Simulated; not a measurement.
The calculation used DFT PBE, scalar-relativistic, plane waves, PAW. All cells share a 420 eV cutoff and Γ-centred k meshes spaced about 0.3 Å⁻¹ or finer (0.25 for metals, 2π included). No spin polarisation in the final relaxations.

Each of these unrelaxed guesses is relaxed in cell and atoms within its symmetry. A guess keeps its type if space group and coordination stay and the shape of the cell changes little (axis ratios within about 15 %, angles within 6°); the volume may change.

1. RbTlS

```cif
data_structure
_symmetry_space_group_name_H-M 'P4/nmm:1'
_symmetry_Int_Tables_number 129
_cell_length_a 4.9517
_cell_length_b 4.9517
_cell_length_c 7.7132
_cell_angle_alpha 90.000
_cell_angle_beta 90.000
_cell_angle_gamma 90.000
_cell_volume 189.12
loop_
_atom_site_label
_atom_site_type_symbol
_atom_site_symmetry_multiplicity
_atom_site_Wyckoff_symbol
_atom_site_fract_x
_atom_site_fract_y
_atom_site_fract_z
_atom_site_occupancy
Rb1 Rb 2 a 0.50000 0.50000 0.00000 1
Tl1 Tl 2 b 0.50000 0.50000 0.50000 1
S1 S 2 c 0.50000 0.00000 0.04127 1
```

2. Y5F

```cif
data_structure
_symmetry_space_group_name_H-M 'I4/m'
_symmetry_Int_Tables_number 87
_cell_length_a 8.0200
_cell_length_b 8.0200
_cell_length_c 5.0700
_cell_angle_alpha 90.000
_cell_angle_beta 90.000
_cell_angle_gamma 90.000
_cell_volume 326.10
loop_
_atom_site_label
_atom_site_type_symbol
_atom_site_symmetry_multiplicity
_atom_site_Wyckoff_symbol
_atom_site_fract_x
_atom_site_fract_y
_atom_site_fract_z
_atom_site_occupancy
Y1 Y 2 a 0.00000 0.00000 0.00000 1
Y2 Y 8 h 0.20000 0.40000 0.00000 1
F1 F 2 b 0.00000 0.00000 0.50000 1
```

Task: Which guesses survive the relaxation?

Result: Guess 2 keeps its type.

```tsv
guess	kept	start group	end group	V start (Å³/atom)	V end	b/a and c/a, end over start	nearest neighbours start	nearest neighbours end
1	no	P4/nmm	P4/nmm	31.5	36.9	1.00, 0.90	Rb 4, S 4, Tl 6	Rb 10, S 8, Tl 4
2	yes	I4/m	I4/m	27.2	27.4	1.00, 0.99	F 6, Y 1/2	F 6, Y 1/2
```

Neighbours count within 15 % of an atom's shortest distance; end groups are read at 0.02 Å (0.05 Å in metals).

Spin–orbit coupling, which can matter for Tl, is left out. With atoms moved at random, Y5F I4/m came back. Without a clear test, and held by symmetry: RbTlS P4/nmm.

In counts of neighbours, a slash parts the counts of unlike sites.

Cost: 4 of the runs behind this (PBE cell relaxation; inputs of 6 atoms) needed 3.1 to 60 s of wall time each, on one thread of AMD EPYC 9R45 (Zen 5) or Intel Xeon Platinum 8259CL (Skylake/Cascade Lake). Launch command: `dft run input.yaml --threads 1 --pin off --max-ram 2560MiB --backend cpu --events-out ev --progress --plain --runs-dir out`. The hosts were shared, so the times are rough. The program was a development build.
